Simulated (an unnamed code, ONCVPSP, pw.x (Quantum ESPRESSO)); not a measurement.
From atom to crystal: ONCV potential for boron

ONCVPSP 4.0.1.1 (patched build) input, shortened (lines: element, Z, core and valence counts, functional; n l f; lmax; l rc ep ncon nbas qcut; lloc lpopt rc5 dvloc0; l nproj debl; icmod fcfact rcfact), PBEsol, scalar-relativistic:

```
  B 5.00    1    2  -116133      upf
    1    0    2.00
    2    0    2.00
    2    1    1.00
    2
    0    1.15    0.00    3    8    4.80
    1    2.95    0.00    4    8    4.60
    2    2.40    0.24    4    8    4.60
    4    5    0.85    0.00
    0    2    1.80
    1    2    3.50
    2    2    3.70
    3    4.00    1.45
```

Crystal test: fcc B in pw.x 7.5, no spin, 18³ k-points, Fermi–Dirac smearing 0.01 Ry, cutoffs 115/460 Ry. The reference is all-electron LAPW (unnamed code) with the same functional, mesh and smearing; V0 and B0 come from Birch–Murnaghan fits to the pressures at five volumes. Errors are pseudo minus all-electron; Δ is the rms difference of the E(V) curves that follow from these fits, minima aligned, over ±6 % about the mean V0. Mesh and smearing are coarse, so the numbers serve the comparison and aren't converged zero-temperature values; the lattice is a test structure that the element need not adopt.

```
V (Å³/atom)  P all-electron (GPa)  P pseudo (GPa)
      5.544                 15.12          -11.42
      5.690                  6.84          -16.38
      5.836                 -0.51          -20.89
      5.982                 -7.04          -24.96
      6.128                -12.83          -28.64
```

All-electron: a0 = 2.856 Å (V0 = 5.83 Å³/atom), B0 = 278.7 GPa.

Pseudopotential: mean pressure error (GPa): -20.78. The pressure does not cross zero within the volumes sampled, so no fit is given. The largest radius (2.95 bohr) exceeds half the bond length (1.91 bohr), so the spheres overlap, which is one possible source of error among others. This is a poor potential for the solid.

Question: At the middle volume, how do free energy and pressure move when the wave cutoff is lowered (ecutrho kept at four times it)?

Answer:

```tsv
cutoff (Ry)	shift of F (meV/atom)	shift of P (GPa)
52	+6.4	-0.42
69	+2.4	-0.06
92	+1.1	-0.10
```

Input at the middle volume:

```
&control
  calculation='scf', prefix='x', pseudo_dir='./', outdir='./tmp', tstress=.true., disk_io='none'
/
&system
  ibrav=0, nat=1, ntyp=1, ecutwfc=115, ecutrho=460, nbnd=8,
  occupations='smearing', smearing='fd', degauss=0.01
/
&electrons
  conv_thr=1e-09, mixing_beta=0.4, electron_maxstep=70
/
ATOMIC_SPECIES
B 1.0 B.UPF
CELL_PARAMETERS angstrom
  0.00000000 1.42898750 1.42898750
  1.42898750 0.00000000 1.42898750
  1.42898750 1.42898750 0.00000000
ATOMIC_POSITIONS crystal
B 0.0000 0.0000 0.0000
K_POINTS automatic
18 18 18 0 0 0
```

```bash
pw.x < B.scf.in > B.scf.out
```

Lines of the output:

```
Message from routine setup:
     using ibrav=0 with symmetry is DISCOURAGED, use correct ibrav instead
     lattice parameter (alat)  =       3.8189  a.u.
     unit-cell volume          =      39.3833 (a.u.)^3
     number of electrons       =         3.00
     number of Kohn-Sham states=            8
     kinetic-energy cutoff     =     115.0000  Ry
     charge density cutoff     =     460.0000  Ry
     scf convergence threshold =      1.0E-09
     Exchange-correlation= PBESOL
     number of k points=   195  Fermi-Dirac smearing, width (Ry)=  0.0100
     iteration #  1     ecut=   115.00 Ry     beta= 0.40
     total energy              =      -5.81997362 Ry
     estimated scf accuracy    <       0.00265694 Ry
     iteration #  2     ecut=   115.00 Ry     beta= 0.40
     total energy              =      -5.81974350 Ry
     estimated scf accuracy    <       0.00090967 Ry
     iteration #  3     ecut=   115.00 Ry     beta= 0.40
     total energy              =      -5.81975739 Ry
     estimated scf accuracy    <       0.00000095 Ry
     iteration #  4     ecut=   115.00 Ry     beta= 0.40
     c_bands:  1 eigenvalues not converged
     total energy              =      -5.81975787 Ry
     estimated scf accuracy    <       0.00000002 Ry
     iteration #  5     ecut=   115.00 Ry     beta= 0.40
     the Fermi energy is    14.5148 ev
!    total energy              =      -5.81975787 Ry
     estimated scf accuracy    <          5.6E-10 Ry
     smearing contrib. (-TS)   =      -0.00094784 Ry
     The total energy is F=E-TS. E is the sum of the following terms:
     one-electron contribution =       4.32798332 Ry
     hartree contribution      =       0.01345653 Ry
     xc contribution           =      -2.51993088 Ry
     ewald contribution        =      -7.64031901 Ry
     convergence has been achieved in   5 iterations
          total   stress  (Ry/bohr**3)                   (kbar)     P=     -208.90
     Message from routine punch:
     Nothing written, as per user request (disk_io='none')
```

The run at the middle volume (195 k-points, 5 iterations) took about 24 s on one core of a shared host (Intel(R) Xeon(R) Platinum 8259CL CPU @ 2.50GHz, 96 threads, 755 GiB, load 49).
